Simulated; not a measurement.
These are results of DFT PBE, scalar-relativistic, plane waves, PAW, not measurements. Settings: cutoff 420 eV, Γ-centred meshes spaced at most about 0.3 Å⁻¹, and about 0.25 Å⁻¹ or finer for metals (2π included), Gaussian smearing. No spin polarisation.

These are static total energies at zero pressure.

**Question.** Order these relaxed structures of Si₄Mo by energy, lowest first, with the energy over the lowest of them.
A.

Space group Immm (No. 71). a = 4.639 Å, b = 5.341 Å, c = 6.511 Å, α = 90.00°, β = 90.00°, γ = 90.00°
| atom | site | symmetry | x | y | z |
| --- | --- | --- | --- | --- | --- |
| Si | 8l | m.. | 0.0000 | 0.7248 | 0.3230 |
| Mo | 2a | mmm | 0.0000 | 0.0000 | 0.0000 |

B.

Space group I4/mmm (No. 139). a = 3.331 Å, b = 3.331 Å, c = 12.654 Å, α = 90.00°, β = 90.00°, γ = 90.00°
```
atom  site  symmetry       x       y       z
  Si    4e       4mm  0.0000  0.0000  0.4017
  Si    4e       4mm  0.5000  0.5000  0.2901
  Mo    2a     4/mmm  0.0000  0.0000  0.0000
```

C.

Space group Fmmm (No. 69). a = 4.752 Å, b = 7.964 Å, c = 8.583 Å, α = 90.00°, β = 90.00°, γ = 90.00°
```csv
atom,site,symmetry,x,y,z
Si,8d,.2/m.,0.2500,0.0000,0.2500
Si,8h,m2m,0.5000,0.6696,0.0000
Mo,4b,mmm,0.5000,0.0000,0.0000
```

**Answer.** B (0 meV/atom), A (75 meV/atom), C (163 meV/atom). Counting Si atoms around Mo (those within 1.25 times the shortest such distance or 1.15 times the sum of covalent radii; a plus sign parts nearer from farther groups): B has Mo 10; A has Mo 4+8; C has Mo 10. B holds Si–Si bonds in all directions (shortest 2.43 Å); A holds Si–Si bonds in all directions (shortest 2.30 Å); C holds Si–Si chains (shortest 2.38 Å). All come from invented guesses. Even the lowest of the cells shown lies +0.06 eV/atom against the elements.

Cells relaxed within their symmetry can be saddle points. Some structure types and database cells were kept out of the candidates from the start, so a known form may be missing.
